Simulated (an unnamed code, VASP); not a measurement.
## Two plane-wave programs on CdTe3

INCAR

```
PREC = Accurate
ENCUT = 520
EDIFF = 1E-7
ISMEAR = -1
SIGMA = 0.1
LREAL = False
LASPH = True
NELM = 100
ALGO = Normal
ISIF = 2
LWAVE = False
LCHARG = True
GGA = PE
LELF = True
LVHAR = True
NBANDS = 23
```

Contents of KPOINTS:

```
Automatic mesh
0
Gamma
  3 3 3
```

Contents of POSCAR:

```
CdTe3
1.0
    6.1936972300     -0.0429572000     -0.0123276500
   -0.0429572000      6.0873698800     -0.0781222900
   -0.0123276500     -0.0781222900      6.1295253200
Cd Te
1 3
Direct
    0.9403000000      0.0057360000      0.9682970000
    0.4635290000      0.9906900000      0.5147890000
    0.0070290000      0.5278210000      0.5335050000
    0.5216330000      0.5091430000      0.9694100000
```

Input for the unnamed code:

```yaml
crystal:
  lattice:
    - [6.19369723, -0.0429572, -0.01232765]
    - [-0.0429572, 6.08736988, -0.07812229]
    - [-0.01232765, -0.07812229, 6.12952532]
  atoms:
    - { symbol: Cd, position: [0.9403, 0.005736, 0.968297] }
    - { symbol: Te, position: [0.463529, 0.99069, 0.514789] }
    - { symbol: Te, position: [0.007029, 0.527821, 0.533505] }
    - { symbol: Te, position: [0.521633, 0.509143, 0.96941] }
kpoints:
  mp_grid: { grid: [3, 3, 3], shift: [0.0, 0.0, 0.0] }
magnetization:
  spin_polarized: false
scf:
  occupations: { method: fermi_dirac }
hamiltonian:
  pseudopotentials: { kind: paw }
  xc: pbe
basis:
  ecutwfc: 420
output:
  forces: true
  stress: true
  eigenvalues: true
  write_density: true
  write_potential: true
  elf: true
  volumetric_format: npy
```

The cell was built by a generator and needn't be a form met in nature.

Alike in both runs: task single point; functional PBE; k mesh 3 × 3 × 3; no spin polarisation.

```csv
,VASP,unnamed code
version,VASP 6.6.1,unnamed code
potentials or method,"VASP PAW PBE potentials, release 64 (Cd, Te)",PAW plane waves
plane-wave cutoff (eV),520,420
occupations,"fermi-dirac, width 0.1 eV",fermi-dirac
valence electrons in the cell,30,68
```

```tsv
	VASP	unnamed code	unnamed code less VASP
gap on the k mesh at the Fermi level (eV)	none	none	-
pressure (GPa)	-4.9	-4.9	0.00
largest component of the traceless stress (GPa)	0.31	0.31	+0.001
rms of the force components (eV/Å)	0.305	0.305	0.0000
```

Atom by atom the forces differ by 0.000 eV/Å (rms over components). A gap of «none» marks a metal or a gap that the smearing closes. The two sets of potentials don't hold the same shells in valence.

Spin-orbit coupling is left out, which matters for the levels of Te.
